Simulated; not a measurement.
SiSn7 under compression: one row to predict

The structure comes from a proposed guess, relaxed at this level; another structure or a mixture of phases may lie lower.

Theory: DFT PBE, scalar-relativistic, plane waves, PAW. Cutoff 420 eV, Γ-centred 6×6×6 mesh (8-atom cell), Gaussian smearing of 0.10 eV, no spin polarisation.

```yaml
crystal:
  lattice:
    - [6.50549, 0.00000, 0.00000]
    - [0.00000, 6.50549, 0.00000]
    - [0.00000, 0.00000, 6.50549]
  atoms:
    - { symbol: Si, position: [0.00000, 0.00000, 0.00000] }
    - { symbol: Sn, position: [0.00000, 0.50000, 0.50000] }
    - { symbol: Sn, position: [0.23848, 0.76152, 0.76152] }
    - { symbol: Sn, position: [0.50000, 0.00000, 0.50000] }
    - { symbol: Sn, position: [0.76152, 0.23848, 0.76152] }
    - { symbol: Sn, position: [0.76152, 0.76152, 0.23848] }
    - { symbol: Sn, position: [0.50000, 0.50000, 0.00000] }
    - { symbol: Sn, position: [0.23848, 0.23848, 0.23848] }
```

The cell was set to several volumes, with shape and atoms relaxed at each where symmetry leaves them free. Pressure is positive in compression, and energies count from the lowest row. No row has a gap on its mesh.

| row | V (Å³/atom) | P (GPa) | ΔE (meV/atom) |
| --- | --- | --- | --- |
| 1 | 30.285 | 6.88 | 78.2 |
| 2 | 31.318 | 4.69 | 41.1 |
| 3 | 32.350 | ? | ? |
| 4 | 33.383 | 1.30 | 4.0 |
| 5 | 34.415 | 0.01 | 0.0 |
| 6 | 35.448 | -1.07 | 3.6 |
| 7 | 36.480 | -1.97 | 13.5 |
| 8 | 37.857 | -2.95 | 34.8 |

Question: Find B = −V·ΔP/ΔV from rows 4 and 6 and from rows 1 and 2, and from the two its slope B′ and its value B0 at zero pressure.

Answer: Rows 4 and 6 give −(33.383 + 35.448)/2 × (-1.07 − (1.30))/(35.448 − 33.383) = 39.5 GPa at a mean pressure of 0.11 GPa. Rows 1 and 2 give −(30.285 + 31.318)/2 × (4.69 − (6.88))/(31.318 − 30.285) = 65.3 GPa at a mean pressure of 5.79 GPa. So B′ = (65.3 − 39.5)/(5.79 − (0.11)) = 4.54 and B0 = 39.5 − 4.54 × (0.11) = 39.0 GPa. A third-order Birch–Murnaghan fit to all the energies gives B0 = 39.2 GPa and B′ = 5.0.

Question: Estimate the pressure and energy of row 3.

Answer: From row 5, V0 = 34.415 × (1 + (0.01)/39.0) = 34.424 Å³/atom. Murnaghan's form P = (B0/B′)·[(V0/V)^B′ − 1] gives (39.0/4.54) × [(34.424/32.350)^4.54 − 1] = 2.80 GPa; the computed pressure is 2.84 GPa, so the estimate is off by -0.04 GPa. The work of compression from row 4, with the mean of the two pressures, gives ΔE = 4.0 + (2.80 + 1.30)/2 × (33.383 − 32.350)/160.2 × 1000 = 17.2 meV/atom (1 eV/Å³ = 160.2 GPa); the computed value is 17.1 meV/atom.

The zero gap may come from the functional, which often closes small gaps. All volumes keep the k mesh of the relaxed cell. A later test with randomly moved atoms came back to the same energy, though modes that don't fit the test's cell weren't probed.

The rows describe a soft tetrahedral network that stiffens steadily as it is squeezed. Its softness follows from the tin-rich composition: the diffuse 5s and 5p orbitals form longer, weaker covalent bonds than the compact valence orbitals of silicon. In this cubic arrangement compression can't be taken up by rotating bonds and has to shorten them, so the repulsion between overlapping electron shells rises steeply and the bulk modulus with it.

The two-point slope of 4.54 lies below the fitted 5.0, probably because B′ itself falls under pressure and the finite difference averages over that fall. This would also explain why the estimate for row 3 comes out slightly low.

The smooth curve describes the compression of this one arrangement, not its survival under pressure. Elemental grey tin gives way to the denser, metallic white form under modest compression, so a similar transformation could well pre-empt the upper part of the range. Nor do energies counted from the lowest row bear on separation into silicon and tin, which barely mix in the solid at equilibrium.

Wall times with 8 atoms in the input, where recorded: PBE relaxation (7 runs), 43 s to 1.9 min each; PBE cell relaxation (2 runs), 36 s to 2 min each. They ran on one thread of Intel Xeon Platinum 8259CL (Skylake/Cascade Lake). Launch command: `dft run input.yaml --threads 1 --pin off --max-ram 2560MiB --backend cpu --events-out ev --progress --plain --runs-dir out`. This isn't a like-for-like benchmark. The hosts were shared, so the times are rough. The program was a development build.
